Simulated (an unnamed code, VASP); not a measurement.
**Al5GaAs6 in VASP and in the unnamed code**

File INCAR:

```
PREC = Accurate
ENCUT = 600
EDIFF = 1E-7
ISMEAR = 0
SIGMA = 0.1
LREAL = False
LASPH = True
NELM = 60
ALGO = Normal
ISIF = 3
LWAVE = False
LCHARG = False
GGA = PE
IBRION = 2
NSW = 90
EDIFFG = -0.04
```

Contents of KPOINTS:

```
regular mesh
0
Gamma
  3 3 4
```

POSCAR

```
Al5GaAs6
1.0
    6.6259156800      0.0000000000      0.0000000000
   -3.3129578400      5.7382113000      0.0000000000
    0.0000000000      0.0000000000      6.3088570600
Al Ga As
5 1 6
Direct
    0.3333333300      0.3333333300      0.9999840900
    0.0000000000      0.6666666700      0.9999840900
    0.6666666700      0.0000000000      0.9999840900
    0.6666666700      0.3333333300      0.4999840900
    0.3333333300      0.6666666700      0.4999840900
    0.0000000000      0.0000000000      0.4999840900
    0.3333333300      0.3333333300      0.3740159000
    0.0000000000      0.6666666700      0.3740159000
    0.6666666700      0.0000000000      0.3740159000
    0.6666666700      0.3333333300      0.8740159000
    0.3333333300      0.6666666700      0.8740159000
    0.0000000000      0.0000000000      0.8740159000
```

Input for the unnamed code:

```yaml
crystal:
  lattice:
    - [6.62591568, 0.0, 0.0]
    - [-3.31295784, 5.7382113, 0.0]
    - [0.0, 0.0, 6.30885706]
  atoms:
    - { symbol: Al, position: [0.33333333, 0.33333333, 0.99998409] }
    - { symbol: Al, position: [0.0, 0.66666667, 0.99998409] }
    - { symbol: Al, position: [0.66666667, 0.0, 0.99998409] }
    - { symbol: Al, position: [0.66666667, 0.33333333, 0.49998409] }
    - { symbol: Al, position: [0.33333333, 0.66666667, 0.49998409] }
    - { symbol: Ga, position: [0.0, 0.0, 0.49998409] }
    - { symbol: As, position: [0.33333333, 0.33333333, 0.3740159] }
    - { symbol: As, position: [0.0, 0.66666667, 0.3740159] }
    - { symbol: As, position: [0.66666667, 0.0, 0.3740159] }
    - { symbol: As, position: [0.66666667, 0.33333333, 0.8740159] }
    - { symbol: As, position: [0.33333333, 0.66666667, 0.8740159] }
    - { symbol: As, position: [0.0, 0.0, 0.8740159] }
basis:
  ecutwfc: 420
kpoints:
  mp_grid: { grid: [3, 3, 4] }
hamiltonian:
  xc: pbe
scf:
  occupations: { method: gaussian, width: 0.1 }
  lower_state_search: "off"
output:
  forces: true
  stress: true
  eigenvalues: true
relax:
  adjacent_minimum: "off"
  f_tol: 0.04
  max_steps: 70
  cell: { stress_tol: 0.4 }
```

Alike in both runs: task relaxation of cell and atoms; functional PBE; k mesh 3 × 3 × 4; occupations gaussian, width 0.1 eV; no spin polarisation.

|  | VASP | unnamed code |
| --- | --- | --- |
| version | VASP 6.6.1 | unnamed code |
| potentials or method | VASP PAW PBE potentials, release 64 (Al, Ga_d, As) | scalar-relativistic, plane waves, PAW |
| plane-wave cutoff (eV) | 600 | 420 |
| valence electrons in the cell | 58 | 118 |

```tsv
	VASP	unnamed code	unnamed code less VASP
gap on the k mesh at the Fermi level, each at its own relaxed structure (eV)	1.34	1.36	+0.024
relaxed volume (Å³/atom)	23.58	23.48	-0.099
relaxed cell length with the largest relative difference (Å)	7.007	6.997	-0.0099
energy change over the relaxation (meV/atom)	-151	-146	+5.0
```

The two sets of potentials don't hold the same shells in valence.

Caveats: the volume moved by over 15 % (VASP); an odd mesh through Γ misses points on the zone boundary, where band edges often lie. A hybrid or GW would open this gap; PBE tends to underestimate it.

Cost of the runs:

- unnamed code: 91 s of wall time on 1 thread of an Arm Neoverse V2, started by `dft run input.yaml --threads 1 --pin off --max-ram 2560MiB --backend cpu --events-out ev --progress --plain --runs-dir out`.

Each time is that of a single run on a host shared with other jobs, which can slow it. The unnamed code's time covers its whole relaxation, of 5 steps. The unnamed code was a development build. These times show the scale of the cost.
